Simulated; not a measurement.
## Structure relaxation of Sr2CdPt2

Level of theory: DFT PBE, scalar-relativistic, plane waves, PAW. Cutoff 420 eV, Γ-centred k mesh, Gaussian smearing, no spin polarisation in the final step.

Sr2CdPt2 was placed on the ThCr2Si2 structure type (I4/mmm, No. 139), with Cd in place of Th, Pt in place of Cr, Sr in place of Si, at a guessed volume.

```xyz
5
Lattice="-2.2726 2.2726 5.9626 2.2726 -2.2726 5.9626 2.2726 2.2726 -5.9626" Properties=species:S:1:pos:R:3 pbc="T T T"
Sr    0.0000    0.0000    7.4652
Sr    0.0000    0.0000    4.4601
Cd    0.0000    0.0000    0.0000
Pt    2.2726    0.0000    2.9813
Pt    0.0000    2.2726    2.9813
```

Cell and atoms relax at zero pressure; the relaxation can't lower the symmetry of the start. After a coarse first stage the cell is made exact in the group found at 0.06 Å.

Formation energies are uncorrected and refer to the elements' standard structures at the same level.

Problem. What does it relax into?

Solution. It keeps I4/mmm (No. 139), but not the shape of the type it started on. Conventional cell: a = 3.898 Å, c = 18.579 Å. Around Sr lie 4 Pt at 3.05 Å, 4 Cd at 3.59 Å and 4 Sr at 3.90 Å (next Sr at 4.59 Å); around Cd lie 8 Sr at 3.59 Å and 4 Cd at 3.90 Å; Pt is coordinated by 4 Pt at 2.76 Å and 4 Sr at 3.05 Å.

```
Sr Cd Pt
1.0
    -1.94910    1.94910    9.28929
     1.94910   -1.94910    9.28929
     1.94910    1.94910   -9.28929
Sr Cd Pt
2 1 2
Direct
  0.62344 0.62344 0.00000
  0.37656 0.37656 0.00000
  0.00000 0.00000 0.00000
  0.25000 0.75000 0.50000
  0.75000 0.25000 0.50000
```

Problem. What are its volume, energy, density and gap?

Solution. The volume per atom is 28.23 Å³. The density is 7.97 g/cm³. The energy over the elements is -0.41 eV/atom and the gap on the 14×14×14 mesh is 0 eV (a metal).

The final run used a 14×14×14 mesh on its 5-atom cell and 0.10 eV smearing. For metals, differences of a few meV/atom aren't resolved. Spin–orbit coupling is left out. A structure relaxed within its symmetry needn't be a true minimum. The steps took about 15 core-minutes in all.